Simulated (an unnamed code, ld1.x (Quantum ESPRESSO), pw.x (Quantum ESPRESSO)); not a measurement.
# From atom to crystal: RRKJ potential for N (Z = 7)

```
Element                 : N (Z = 7)
Generator               : ld1.x (Quantum ESPRESSO) 7.5
Type                    : norm-conserving RRKJ (Kleinman–Bylander form)
Functional              : PBE
Relativity              : scalar-relativistic
Frozen core             : [He]
Valence charge          : 5
Reference configuration : 2s2 2p2.5 (charge +0.5)
Partial waves           : 2s (bound): rc 1.05 bohr; 2p (bound): rc 2.00 bohr; 3d channel at 0.05 Ry: rc 1.60 bohr
Local potential         : all-electron potential smoothed inside 1.30 bohr (lloc = -1)
Core correction         : none
rho0                    : 0.005
```

Atomic tests: cutoffs needed: 80 Ry and 110 Ry (the cutoffs (Ry, on a coarse ladder) from which the occupation-weighted sum of valence levels, in a spherical-Bessel basis at the reference potential, stays within 10 and 1 mRy of its value at 400 Ry); ghost test: no extra level below or beside the all-electron valence levels (s, p, d, f tested) (spherical-Bessel basis up to 400 Ry, 20 bohr box); configuration tests: 1 of 7 tests not solved or not reliable.

Crystal test: sc N in pw.x 7.5, no spin, 17³ k-points, Fermi–Dirac smearing 0.01 Ry, cutoffs 135/540 Ry. The reference is all-electron LAPW (unnamed code) with the same functional, mesh and smearing; V0 and B0 come from Birch–Murnaghan fits to the pressures at five volumes. Errors are pseudo minus all-electron; Δ is the rms difference of the E(V) curves that follow from these fits, minima aligned, over ±6 % about the mean V0. Mesh and smearing are coarse, so the numbers serve the comparison and aren't converged zero-temperature values; the lattice is a test structure that the element need not adopt. Spin polarisation is left out.

| V (Å³/atom) | P all-electron (GPa) | P pseudo (GPa) |
| --- | --- | --- |
| 6.337 | 4.71 | 6.41 |
| 6.503 | -0.18 | 1.65 |
| 6.670 | -4.61 | -2.67 |
| 6.837 | -8.71 | -6.68 |
| 7.003 | -12.52 | -10.43 |

All-electron: a0 = 1.866 Å (V0 = 6.50 Å³/atom), B0 = 181.9 GPa.

Pseudopotential: mean pressure error (GPa): +1.92; a0 (Å): 1.873; a0 error (%): +0.35; B0 error (%): -4.7; Δ (meV/atom): 2.6. The largest radius (2.00 bohr) exceeds half the bond length (1.78 bohr), so the spheres overlap, which is one possible source of error among others. Atomic configuration tests: 1 of 7 tests not solved or not reliable.

Problem. At the middle volume, how do free energy and pressure move when the wave cutoff is lowered (ecutrho kept at four times it)?

Solution.

```
cutoff (Ry)  shift of F (meV/atom)  shift of P (GPa)
         61                 +491.6            -37.09
         81                 +100.0            -11.63
        108                   +5.9             -1.33
```

The run at the middle volume (165 k-points, 6 iterations) took about 16 s on one core of a shared host (Neoverse-V1, 32 threads, 247 GiB, load 16).
